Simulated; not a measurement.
# rocksalt-structured ThP

Method: PBE, scalar-relativistic; no spin polarisation; PAW, 420 eV, Γ-centred 10×10×10 mesh, 0.05 eV Gaussian smearing. The datasets are the program's generated set soft_2.

```
Th P
1.0
     0.00000    2.92848    2.92848
     2.92848    0.00000    2.92848
     2.92848    2.92848    0.00000
Th P
1 1
Direct
  0.50000 0.50000 0.50000
  0.00000 0.00000 0.00000
```

The start was a prototype's sites filled with these elements; the Crystallography Open Database holds the compound in this structure.

Problem. Which orbitals carry the states at the Fermi level, and how many states are there?

Solution. Within 0.1 eV of it: Th 6d 54 %, Th 5f 35 %, P 3p 9 % (shares among the projected shells). The density of states at the Fermi level is about 1.3 states/eV per cell, averaged over 0.3 eV.

Density of states (tetrahedra, averaged over 0.5 eV; states/eV per cell of 2 atoms; energy in eV from the Fermi level):

```csv
E (eV),DOS
-5.10,0.12
-4.60,0.76
-4.10,1.35
-3.60,1.10
-3.10,2.61
-2.60,3.52
-2.10,2.43
-1.60,0.21
-1.10,0.42
-0.60,0.72
-0.10,1.17
0.40,1.40
0.90,1.73
1.40,4.33
```

With 17 valence electrons in the calculation's cell and no magnetic order, the bands, two electrons each, can't all be full or empty: band theory demands a metal. (Only strong correlation, outside this picture, could make a Mott insulator of it.) A formal count (Th⁴⁺, P³⁻) leaves 1 electron a formula unit beyond the anions' closed shells. It goes into the bands above the anion p states, which fits the metal found.

For elements this heavy, spin–orbit coupling would shift levels and gaps; it isn't included here. Spin polarisation wasn't tried.

Time and hardware: the PBE single point behind this (2 atoms in its input) took 11 s of wall time on 2 threads (processor not recorded). The program was a development build.
